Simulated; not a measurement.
The cell is BiOCl, PbFCl type; cell and atoms were relaxed with r2SCAN+rVV10. It is tetragonal, P4/nmm (No. 129); conventional cell a = 3.887 Å, c = 7.375 Å, 18.57 Å³ an atom. O is surrounded by 4 Bi at 2.31 Å and 4 Cl at 3.24 Å; Bi is surrounded by 4 O at 2.31 Å and 4 Cl at 3.05 Å; Cl is surrounded by 4 Bi at 3.05 Å and 4 O at 3.24 Å.

```cif
data_structure
_symmetry_space_group_name_H-M 'P4/nmm:1'
_symmetry_Int_Tables_number 129
_cell_length_a 3.8867
_cell_length_b 3.8867
_cell_length_c 7.3751
_cell_angle_alpha 90.000
_cell_angle_beta 90.000
_cell_angle_gamma 90.000
_cell_volume 111.41
loop_
_atom_site_label
_atom_site_type_symbol
_atom_site_symmetry_multiplicity
_atom_site_Wyckoff_symbol
_atom_site_fract_x
_atom_site_fract_y
_atom_site_fract_z
_atom_site_occupancy
O1 O 2 a 0.50000 0.50000 0.00000 1
Bi1 Bi 2 c 0.50000 0.00000 0.82998 1
Cl1 Cl 2 c 0.50000 0.00000 0.35083 1
```

The questions ask for values computed with a PAW code on this geometry. No magnetic order and no zero-point or thermal motion; the cell was built from a prototype and may be hypothetical.

Problem. Is there a gap with r2SCAN, and of what kind?

Solution. r2SCAN gives an indirect gap of 3.02 eV, from Z–R (0.82 of the way from Z) to Z; the least direct gap is 3.46 eV at Z.

Problem. Estimate the gap with PBE on 6×6×4.

Solution. PBE gives an indirect gap of 2.61 eV, from Z–R (0.80 of the way from Z) to Z; the least direct gap is 3.01 eV at Z. The gap differs by -0.41 eV from r2SCAN's.

Problem. What does PBE+SOC give for the gap (6×6×4 mesh)?

Solution. PBE+SOC gives an indirect gap of 2.30 eV, from Z–R (0.82 of the way from Z) to Z; the least direct gap is 2.69 eV at Z. Spin-orbit coupling itself accounts for -0.31 eV. The gap differs by -0.72 eV from r2SCAN's.

Problem. Roughly how does the cost of the Hartree-Fock run (4×4×2) compare with r2SCAN's (6×6×4)?

Solution. About 9 times as much (2.8 core-minutes against 19 core-seconds, on 4 threads of Arm Neoverse V1, on a shared host).

Problem. What are ε∞ and the Born charges with r2SCAN?

Solution. The electronic dielectric tensor ε∞ is 6.02 along x and y, 4.71 along z. Born charges, averaged over directions: O -2.93, Bi +4.79, Cl -1.86 e.

Only the levels marked +SOC include spin-orbit coupling.

Where an edge lies off the special points, it is a point of the mesh or the k point where a search put PBE's edge or least direct gap, reused for the other functionals, whose own edges may lie a little apart; PBE's own value is read along its path and can be a few hundredths of an eV high.

The meshes of the hybrids are coarse, so their gaps aren't converged to the digits shown.
